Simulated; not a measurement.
Theory: DFT PBE, scalar-relativistic, plane waves, PAW. Settings: cutoff 420 eV, Γ-centred meshes spaced at most about 0.3 Å⁻¹, and about 0.25 Å⁻¹ or finer for metals (2π included), Gaussian smearing. No spin polarisation.

Each guess is relaxed in cell and atoms at zero pressure, on a coarse mesh first where it starts far from rest and then on a converged one. The steps can't lower the symmetry of the start, but it can rise. Energies are static (0 K, no zero-point motion).

Two unrelaxed guesses for Mg2Zn3Te5:

A.

Space group R-3m:H (No. 166). a = 4.140 Å, b = 4.140 Å, c = 50.700 Å, α = 90.00°, β = 90.00°, γ = 120.00°
```tsv
atom	site	symmetry	x	y	z
Mg	6c	3m	0.6667	0.3333	0.0333
Zn	6c	3m	0.0000	0.0000	0.1000
Zn	3b	-3m	0.3333	0.6667	0.1667
Te	6c	3m	0.3333	0.6667	0.0667
Te	3a	-3m	0.0000	0.0000	0.0000
Te	6c	3m	0.0000	0.0000	0.2000
```

B.

Space group R3m:H (No. 160). a = 4.140 Å, b = 4.140 Å, c = 50.700 Å, α = 90.00°, β = 90.00°, γ = 120.00°
```
atom  site  symmetry       x       y       z
  Mg    3a        3m  0.3333  0.6667  0.0667
  Mg    3a        3m  0.6667  0.3333  0.1333
  Zn    3a        3m  0.0000  0.0000  0.0000
  Zn    3a        3m  0.0000  0.0000  0.2000
  Zn    3a        3m  0.3333  0.6667  0.2667
  Te    3a        3m  0.3333  0.6667  0.0167
  Te    3a        3m  0.6667  0.3333  0.0833
  Te    3a        3m  0.0000  0.0000  0.1500
  Te    3a        3m  0.3333  0.6667  0.2167
  Te    3a        3m  0.6667  0.3333  0.2833
```

Question: Where do they end, and which end is lower?

Answer: B ends lower, by 211 meV/atom. A: R-3m at 25.1 Å³/atom → R-3m at 25.1 Å³/atom; B: R3m at 25.1 Å³/atom → R3m at 31.4 Å³/atom. Counting Te atoms around Mg and Zn (those within 1.25 times the shortest such distance or 1.15 times the sum of covalent radii, 1.27 where that leaves under three), the end of A has Mg 6, Zn 6 and the end of B has Mg 4, Zn 4. End of A. Conventional cell: a = 4.133 Å, c = 50.970 Å. Mg has 6 Te at 2.96–2.98 Å; around Zn on a site of symmetry 3m lie 6 Te at 2.90 Å; Te on a site of symmetry 3m has 3 Zn at 2.90 Å and 3 Mg at 2.98 Å; 3 more sites not described. End of B. Conventional cell: a = 4.453 Å, c = 54.911 Å. Mg on its first site is surrounded by 4 Te at 2.77–2.82 Å; Zn on its first site has 4 Te at 2.67–2.71 Å; around Te on its first site lie 3 Zn at 2.71 Å and 1 Mg at 2.82 Å; 7 more sites not described.

Cells without such a test can be saddle points. Shaken at random and relaxed again, the end of B came back. These runs have no spin–orbit coupling, which can matter for Te.
